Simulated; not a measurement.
**Relaxing mercury (hcp)**

Computed with DFT, PBEsol, plane waves (420 eV) with PAW, scalar-relativistic. The PAW files were generated under PBE, with cores re-solved for the functional.

k-point mesh 11×11×6, Fermi-Dirac smearing 0.1 eV, no spin polarisation. Cell and atoms relax.

Starting structure:

```yaml
crystal:
  lattice:
    - [3.19548, 0.00000, 0.00000]
    - [-1.59774, 2.76737, 0.00000]
    - [0.00000, 0.00000, 5.21822]
  atoms:
    - { symbol: Hg, position: [0.33333, 0.66667, 0.25000] }
    - { symbol: Hg, position: [0.66667, 0.33333, 0.75000] }
```

Question: What cell does the relaxation end in?

Answer: P6_3/mmc with a = 3.190 Å, c = 5.348 Å (c/a = 1.676); 23.57 Å³ per atom against 23.07 at the start (2.2 %).

Question: How much energy does the relaxation gain?

Answer: 2.2 meV per atom.

Cost: the PBEsol relaxation behind this (2 atoms in its input) took 9.3 s on 2 threads (processor not recorded). The program was a development build.
